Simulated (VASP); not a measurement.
Crystal: BeSe.

```
Be Se
1.0
     3.63961    0.00000    0.00000
    -1.81980    3.15199    0.00000
     0.00000    0.00000    6.00265
Be Se
2 2
Direct
  0.33333 0.66667 0.00060
  0.66667 0.33333 0.50060
  0.33333 0.66667 0.37440
  0.66667 0.33333 0.87440
```

The cell was built by a generator and needn't be a form met in nature.

Program: VASP 6.6.1. Alike in all runs: task single point; potentials or basis VASP PAW PBE potentials, release 64 (Be, Se); no spin polarisation; cell as given; cutoff (eV) 520; smearing gaussian 0.01 eV.

Q: Order these runs on this cell by their band gap on the k mesh, lowest first.
A. level PBE; k mesh 6 × 6 × 4; mesh quality not flagged
B. level HSE06; k mesh 6 × 6 × 2; exchange at q = 0 truncated; grid for exact exchange (PRECFOCK) Normal; screening parameter 0.2079 1/A; mesh quality coarse
C. level PBE-based screened hybrid; k mesh 6 × 6 × 2; exchange at q = 0 truncated; grid for exact exchange (PRECFOCK) Normal; share of exact exchange 0.75; screening parameter 0.5; mesh quality coarse

A: A (3.28 eV), B (4.13 eV), C (4.53 eV).

Caveats: some runs use coarse meshes.

A k mesh can miss the band edges.

Cost: 3 timed runs behind this (inputs of 4 atoms) took 9.8 s to 9.9 min of wall time each, on one MPI rank of Intel Xeon 6975P-C (Granite Rapids). Of these: PBE single point, 9.8 s; HSE06 single point, 6.8 min. Launch command: `mpirun -np 1 vasp_std > vasp.out`. The times give a sense of scale, and aren't a controlled comparison. The hosts were shared, so the times are rough.
